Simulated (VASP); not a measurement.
# InP: gap renormalisation by electron-phonon coupling

InP, F-43m (no. 216), 2 atoms in the cell. LDA, electron-phonon self-energy by perturbation theory (Fan-Migdal and Debye-Waller); PAW potentials In_d, P (LDA set).

Dense mesh (KPOINTS_ELPH): 12 × 12 × 12; Supercell: 3 × 3 × 3.

## Input

INCAR.step1:
```
SYSTEM = InP
ALGO = Normal
EDIFF = 1E-8
EDIFFG = -0.001
EFERMI = MIDGAP
ENCUT = 340
GGA = CA
IBRION = 2
ISIF = 3
ISMEAR = 0
LASPH = .True.
LCHARG = .False.
LREAL = .False.
LWAVE = .False.
NELM = 100
NSW = 60
PREC = Accurate
SIGMA = 0.01
```

INCAR.step2, as INCAR.step1 but for:
```
- EDIFFG = -0.001
- IBRION = 2
- ISIF = 3
- NSW = 60
+ LEPSILON = .True.
```

INCAR.step3:
```
SYSTEM = InP
ALGO = Normal
EDIFF = 1E-7
EFERMI = MIDGAP
ELPH_POT_GENERATE = .True.
ELPH_POT_LATTICE = 0.0000000000 2.9102205453 2.9102205453 2.9102205453 0.0000000000 2.9102205453 2.9102205453 2.9102205453 0.0000000000
ENCUT = 340
GGA = CA
IBRION = 6
ISMEAR = 0
KPAR = 2
LASPH = .True.
LCHARG = .False.
LREAL = .False.
LWAVE = .False.
NELM = 100
NFREE = 2
NSW = 1
PHON_BORN_CHARGES = 2.51030 0.00000 0.00000 0.00000 2.51030 0.00000 0.00000 0.00000 2.51030 -2.51030 0.00000 0.00000 0.00000 -2.51030 0.00000 0.00000 0.00000 -2.51030
PHON_DIELECTRIC = 14.05585 0.00000 0.00000 0.00000 14.05585 0.00000 0.00000 0.00000 14.05585
POTIM = 0.015
PREC = Accurate
SIGMA = 0.01
```

INCAR.step4:
```
SYSTEM = InP
ALGO = Normal
EDIFF = 1E-8
EFERMI = MIDGAP
ELPH_MODE = RENORM
ELPH_NBANDS = -2
ELPH_SELFEN_DELTA = 0.01
ELPH_SELFEN_TEMPS = 0 100 200 300 400 500 600
ENCUT = 340
ENCUTLR = 80
GGA = CA
ISMEAR = 0
KPAR = 8
KPOINTS_OPT_MODE = 2
LASPH = .True.
LCHARG = .False.
LREAL = .False.
LWAVE = .False.
NELM = 100
PREC = Accurate
SIGMA = 0.01
```

KPOINTS.step1:
```
k-points
0
Gamma
  9 9 9
```

KPOINTS.step2:
```
k-points
0
Gamma
  10 10 10
```

KPOINTS.step3:
```
Automatic mesh
0
Gamma
  2 2 2
  0 0 0
```

KPOINTS.step4:
```
Automatic mesh
0
Gamma
  8 8 8
  0 0 0
```

KPOINTS_ELPH:
```
Automatic mesh
0
Gamma
  12 12 12
  0 0 0
```

POSCAR.step1:
```
InP
1.0
    0.0000000000      2.9305000000      2.9305000000
    2.9305000000      0.0000000000      2.9305000000
    2.9305000000      2.9305000000      0.0000000000
In P
1 1
Direct
    0.0000000000      0.0000000000      0.0000000000
    0.7500000000      0.7500000000      0.7500000000
```

POSCAR.step2:
```
In P
 1.0000000000000000
    -0.0000000000000000    2.9102205453457954    2.9102205453457954
     2.9102205453457954    0.0000000000000000    2.9102205453457954
     2.9102205453457954    2.9102205453457954   -0.0000000000000000
 In  P
   1   1
Direct
  0.0000000000000000  1.0000000000000000 -0.0000000000000000
  0.7499999999999999  0.7499999999999999  0.7499999999999999
```

POSCAR.step3:
```
In P
 1.0000000000000000
     0.0000000000000000    8.7306616360373859    8.7306616360373859
     8.7306616360373859    0.0000000000000000    8.7306616360373859
     8.7306616360373859    8.7306616360373859    0.0000000000000000
 In  P
  27  27
Direct
  0.0000000000000000  0.3333333333333333 -0.0000000000000000
  0.0000000000000000  0.3333333333333333  0.3333333333333333
  0.0000000000000000  0.3333333333333334  0.6666666666666666
  0.0000000000000000  0.6666666666666666 -0.0000000000000000
  0.0000000000000000  0.6666666666666666  0.3333333333333333
  0.0000000000000000  0.6666666666666667  0.6666666666666666
  0.0000000000000000  0.0000000000000001 -0.0000000000000000
 -0.0000000000000001  0.0000000000000001  0.3333333333333334
  0.0000000000000000  0.0000000000000001  0.6666666666666666
  0.3333333333333333  0.3333333333333333 -0.0000000000000000
  0.3333333333333333  0.3333333333333333  0.3333333333333333
  0.3333333333333334  0.3333333333333334  0.6666666666666666
  0.3333333333333333  0.6666666666666666 -0.0000000000000000
  0.3333333333333333  0.6666666666666666  0.3333333333333333
  0.3333333333333334  0.6666666666666667  0.6666666666666666
  0.3333333333333333  0.0000000000000001 -0.0000000000000001
  0.3333333333333333  0.0000000000000001  0.3333333333333333
  0.3333333333333335  0.0000000000000001  0.6666666666666665
  0.6666666666666666  0.3333333333333333 -0.0000000000000000
  0.6666666666666666  0.3333333333333333  0.3333333333333333
  0.6666666666666666  0.3333333333333334  0.6666666666666666
  0.6666666666666666  0.6666666666666666 -0.0000000000000001
  0.6666666666666666  0.6666666666666666  0.3333333333333334
  0.6666666666666666  0.6666666666666669  0.6666666666666665
  0.6666666666666666  0.0000000000000001 -0.0000000000000000
  0.6666666666666666  0.0000000000000001  0.3333333333333333
  0.6666666666666666  0.0000000000000000  0.6666666666666666
  0.2500000000000000  0.2500000000000000  0.2500000000000000
  0.2500000000000000  0.2500000000000000  0.5833333333333333
  0.2499999999999999  0.2499999999999999  0.9166666666666666
  0.2500000000000001  0.5833333333333333  0.2499999999999999
  0.2500000000000000  0.5833333333333333  0.5833333333333333
  0.2500000000000003  0.5833333333333337  0.9166666666666663
  0.2500000000000000  0.9166666666666666  0.2500000000000000
  0.2500000000000000  0.9166666666666666  0.5833333333333333
  0.2499999999999999  0.9166666666666666  0.9166666666666666
  0.5833333333333333  0.2500000000000001  0.2499999999999999
  0.5833333333333333  0.2500000000000000  0.5833333333333333
  0.5833333333333337  0.2500000000000003  0.9166666666666663
  0.5833333333333333  0.5833333333333333  0.2500000000000000
  0.5833333333333333  0.5833333333333333  0.5833333333333333
  0.5833333333333333  0.5833333333333333  0.9166666666666666
  0.5833333333333333  0.9166666666666666  0.2500000000000000
  0.5833333333333334  0.9166666666666666  0.5833333333333331
  0.5833333333333333  0.9166666666666666  0.9166666666666666
  0.9166666666666666  0.2500000000000000  0.2500000000000000
  0.9166666666666666  0.2500000000000000  0.5833333333333333
  0.9166666666666666  0.2499999999999999  0.9166666666666666
  0.9166666666666666  0.5833333333333333  0.2500000000000000
  0.9166666666666666  0.5833333333333334  0.5833333333333331
  0.9166666666666666  0.5833333333333333  0.9166666666666666
  0.9166666666666666  0.9166666666666666  0.2499999999999999
  0.9166666666666666  0.9166666666666666  0.5833333333333333
  0.9166666666666666  0.9166666666666666  0.9166666666666666
```

Commands (each step's output is kept before the next begins):
```
cat potpaw_LDA.64/In_d/POTCAR potpaw_LDA.64/P/POTCAR > POTCAR
cp INCAR.step1 INCAR
cp KPOINTS.step1 KPOINTS
cp POSCAR.step1 POSCAR
mpirun -np 8 vasp_std > vasp.out
cp CONTCAR POSCAR
cp INCAR.step2 INCAR
cp KPOINTS.step2 KPOINTS
cp POSCAR.step2 POSCAR
mpirun -np 8 vasp_std > vasp.out
cp INCAR.step3 INCAR
cp KPOINTS.step3 KPOINTS
cp POSCAR.step3 POSCAR
mpirun -np 8 vasp_std > vasp.out
cp CONTCAR_ELPH POSCAR
cp INCAR.step4 INCAR
cp KPOINTS.step4 KPOINTS
mpirun -np 8 vasp_std > vasp.out
```

## Result

- Zero-point change of the fundamental gap (meV): -23.0
- Zero-point change of the direct gap (meV): -23.0
- Change of the fundamental gap at 300 K (meV): -67.0
- Gap without the coupling (eV): 0.622

Change of the gap by electron-phonon coupling:

| T (K) | fundamental (meV) | direct (meV) |
|---|---|---|
| 0 | -23.0 | -23.0 |
| 100 | -31.3 | -31.3 |
| 200 | -47.9 | -47.9 |
| 300 | -67.0 | -67.0 |
| 400 | -87.1 | -87.1 |
| 500 | -107.7 | -107.7 |
| 600 | -128.4 | -128.4 |

Limits: Runs without spin-orbit coupling miss its shifts and splittings of the bands, which are large with heavy elements; in a polar crystal the result changes slowly with the q mesh; the supercell of the potential isn't shown to be converged; the gap is that between points of the mesh, which can miss the true band edges.

VASP 6.6.1 took 3244 s on 8 cores (AMD EPYC 9R45 (Zen 5)), a shared host.
